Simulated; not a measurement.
InBi: settings compared

Input:

```yaml
crystal:
  lattice:
    - [4.463436, 0.0, 0.0]
    - [2.231718, -5.988576, 0.0]
    - [0.0, 0.0, -4.600253]
  atoms:
    - { symbol: In, position: [0.3986, 0.2028, 0.75] }
    - { symbol: In, position: [0.6014, 0.7972, 0.25] }
    - { symbol: Bi, position: [0.1443, 0.7114, 0.75] }
    - { symbol: Bi, position: [0.8557, 0.2886, 0.25] }
  symmetry: { tolerance: 0.0003 }
kpoints:
  mp_grid: { grid: [4, 4, 4], shift: [0, 0, 0] }
magnetization:
  spin_polarized: false
scf:
  occupations: { method: methfessel_paxton, width: 0.0245 }
hamiltonian:
  pseudopotentials: { kind: paw }
  xc: r2scan
basis:
  ecutwfc: 500
output:
  forces: true
  stress: true
  eigenvalues: true
relax:
  max_steps: 40
  cell: {}
```

The command:

```bash
dft run input.yaml --threads 1 --pin off --max-ram 2560MiB --backend cpu --events-out ev --progress --plain --runs-dir out
```

Origin of the cell: a known structure type with other elements, at an estimated volume, so it need not be a known compound.

Output of this run (shortened):

```
SCF iter   1: F=—  HF=-36044.993867 eV  Δρ=5.79e-3  dr2=3.07e-2  dr2_τ=3.70e-3
SCF iter   2: F=—  HF=-36045.008374 eV  S|Δr|=    0.00e0  Δρ=2.90e-3  dr2=1.03e-2  dr2_τ=2.27e-4  defer=32
SCF iter   3: F=—  HF=-36045.009023 eV  S|Δr|=    0.00e0  Δρ=6.67e-4  dr2=1.01e-3  dr2_τ=1.47e-5  defer=32
SCF iter   4: F=—  HF=-36045.009456 eV  S|Δr|=    0.00e0  Δρ=2.37e-4  dr2=1.32e-4  dr2_τ=9.96e-7  defer=32
SCF iter   5: F=—  HF=-36045.009511 eV  S|Δr|=    0.00e0  Δρ=6.24e-5  dr2=6.95e-6  dr2_τ=3.16e-7  defer=32
SCF iter   6: F=—  HF=-36045.009521 eV  S|Δr|=    0.00e0  Δρ=2.29e-5  dr2=1.22e-6  dr2_τ=3.27e-8  defer=32
SCF iter   7: F=—  HF=-36045.009521 eV  S|Δr|=    0.00e0  Δρ=8.23e-6  dr2=1.77e-7  dr2_τ=2.37e-9  defer=32
SCF iter   8: F=-36045.009521 eV  HF=-36045.009521 eV  S|Δr|=    0.00e0  Δρ=2.23e-6  dr2=1.55e-8  dr2_τ=5.64e-10
relax step   1: F+E_penalty+E_count = -36045.009521 eV  Δ(F+E_penalty+E_count) = +0.000e0 eV  max|allowed force component| = 3.061e-1 eV/Å  Δτ_max = 0.0000 Å  P = -1.067 GPa  Ω = 122.963 Å³ […]
relax step   2: F+E_penalty+E_count = -36045.154230 eV  Δ(F+E_penalty+E_count) = -1.447e-1 eV  max|allowed force component| = 9.554e-2 eV/Å  Δτ_max = 0.0695 Å  P = +0.077 GPa  Ω = 119.058 Å³ […]
relax step   3: F+E_penalty+E_count = -36045.161183 eV  Δ(F+E_penalty+E_count) = -6.953e-3 eV  max|allowed force component| = 1.741e-1 eV/Å  Δτ_max = 0.0548 Å  P = +0.768 GPa  Ω = 117.421 Å³ […]
relax step   4: F+E_penalty+E_count = -36045.185863 eV  Δ(F+E_penalty+E_count) = -2.468e-2 eV  max|allowed force component| = 2.967e-2 eV/Å  Δτ_max = 0.0378 Å  P = -0.148 GPa  Ω = 119.245 Å³ […]
relax step   5: F+E_penalty+E_count = -36045.189474 eV  Δ(F+E_penalty+E_count) = -3.611e-3 eV  max|allowed force component| = 3.895e-2 eV/Å  Δτ_max = 0.0206 Å  P = -0.095 GPa  Ω = 118.978 Å³ […]
relax step   6: F+E_penalty+E_count = -36045.191947 eV  Δ(F+E_penalty+E_count) = -2.474e-3 eV  max|allowed force component| = 2.815e-2 eV/Å  Δτ_max = 0.0403 Å  P = +0.051 GPa  Ω = 118.581 Å³ […]
relax step   7: F+E_penalty+E_count = -36045.192725 eV  Δ(F+E_penalty+E_count) = -7.775e-4 eV  max|allowed force component| = 1.330e-2 eV/Å  Δτ_max = 0.0338 Å  P = +0.078 GPa  Ω = 118.589 Å³ […]
relax step   8: F+E_penalty+E_count = -36045.192834 eV  Δ(F+E_penalty+E_count) = -1.094e-4 eV  max|allowed force component| = 1.365e-3 eV/Å  Δτ_max = 0.0050 Å  P = -0.024 GPa  Ω = 118.841 Å³ […]
relax step   9: F+E_penalty+E_count = -36045.192864 eV  Δ(F+E_penalty+E_count) = -2.956e-5 eV  max|allowed force component| = 8.668e-4 eV/Å  Δτ_max = 0.0014 Å  P = +0.001 GPa  Ω = 118.776 Å³ […]
relax step  10: F+E_penalty+E_count = -36045.193233 eV  Δ(F+E_penalty+E_count) = -3.696e-4 eV  max|allowed force component| = 8.655e-4 eV/Å  Δτ_max = 0.0000 Å  P = +0.001 GPa  Ω = 118.776 Å³  stress off target by 1.47e-2 GPa […]
SCF 10 converged in 6 iterations: F = -36045.193233 eV  dr2 = 2.47e-11
basis re-selected at this cell: Δ(F+E_penalty+E_count) = -3.696e-4 eV, ΔP = -0.000 GPa vs the last step (what re-selecting the basis moved, of the pressure what is left beyond the Pulay corre […]
SCF converged after 6 iterations
Stability not checked: this state was not tested for a lower state beside it, because cold or Methfessel-Paxton smearing, or corrected tetrahedra, fill the levels in a way that the test cannot read (fill_not_monotonic; […]
Free energy (F): -36045.193233 eV
Harris-Foulkes:  -36045.193233 eV  (|F-HF|=5.09e-11)
Internal energy: -36045.193262 eV  (E = F + TS)
E sigma→0 (E₀):  -36045.193241 eV
Entropy (-TS):   0.000029 eV (0.007 meV/atom)
Fermi energy:    10.485321 eV
--- Per-component energies (eV) ---
  E_band       = -279.265186
  E_kinetic    = 1085.678855
  E_local      = -5168.319870  (includes V_loc(G=0)·N_el)
  E_nonlocal   = 1855.725833
  E_hartree    = 1824.506906
  E_xc         = -683.075658
  E_vxc        = -526.116615  (∫ρ·V_xc dr)
  E_paw        = -29743.073265  (= ΣΔE_a)
  E_vpaw       = -1212.124880  (= ΣTr[D̂ρ^β])
  E_aug_tail   = -0.000505  (compensation charges beyond the density's cutoff)
  E_vtau       = 36.878213  (kinetic-family band-sum trace: ∫τ·v_τ [+ j·A + Jᵃ·Aᵃ] dr)
  E_ewald      = -5220.317744
  E_core_change = 3.682186  (= ΣΔE_core)
  E_smearing   = 0.000029  (= −TS)
  Σ components = -36045.193233   (vs F -36045.193233, Δ=0.00e0)
--- Forces (eV/Å), atoms counted from 1 ---
  atom   1  In    -0.000000     0.000865     0.000000
  atom   2  In     0.000000    -0.000865    -0.000000
  atom   3  Bi     0.000000    -0.000365    -0.000000
  atom   4  Bi    -0.000000     0.000365     0.000000
  max |Σ_I F_I| component: 6.94e-18 eV/Å
--- Stress (GPa, compression-positive) ---
        0.014712      -0.000000      -0.000000
       -0.000000      -0.001201      -0.000000
       -0.000000      -0.000000      -0.010863
  P = ⅓ Tr σ = 0.0009 GPa (0.009 kbar)
--- Relaxed structure (9 steps of the walk, 9 accepted, 1 SCFs on fresh bases) ---
  F+E_penalty+E_count = -36045.193233 eV   max|allowed force component| = 8.655e-4 eV/Å   (the final SCF, on the basis selected at the relaxed cell)
  cell:  # Å, volume = 118.7760 Å³
    - [4.801726, 0.0, 0.0]
    - [2.400863, -5.789819, 3.472e-17]
    - [0.0, 2.667e-17, -4.272345]
  atoms:
    - { symbol: In, position: [0.408434, 0.183132, 0.75] }
    - { symbol: In, position: [0.591566, 0.816868, 0.25] }
    - { symbol: Bi, position: [0.148188, 0.703624, 0.75] }
    - { symbol: Bi, position: [0.851812, 0.296376, 0.25] }
```

The same input was run again with these changes:

1. `scf.n_extra_bands` default → 8
2. `basis.ecutwfc` 500 → "300 eV"; `relax.f_tol` default → 0.05; `relax.max_displacement` default → 0.5
3. `scf.convergence.dr2_threshold` default → 1.0e-08; `hamiltonian.xc` r2scan → lc_wpbe; `hamiltonian.pseudopotentials` { kind: paw } → { kind: nc }

| run | end | SCF iterations | volume (Å³/atom) | max force component (eV/Å) | moment (μB) | ΔE(σ→0) (meV/atom) |
| --- | --- | --- | --- | --- | --- | --- |
| base | converged | 63 | 29.69 | 0.001 | – | 0 |
| 1 | converged | 62 | 29.69 | 0.001 | – | 0.00 |
| 2 | relaxation steps ran out | 248 | – | – | – | – |
| 3 | cut by time | 286 | – | – | – | – |

Energies are compared only where functional, datasets, charge and starting cell are the same.

Caveats of the base run: no spin-orbit coupling, though heavy elements are present; the k mesh is coarse if the cell is a metal; the relaxation held the start's symmetry, so the end may be a saddle point.

Time of the base run: 87 s on 1 thread of Intel(R) Xeon(R) 6975P-C (Granite Rapids) (shared host), peak memory 0.75 GiB, from the program's own first density.
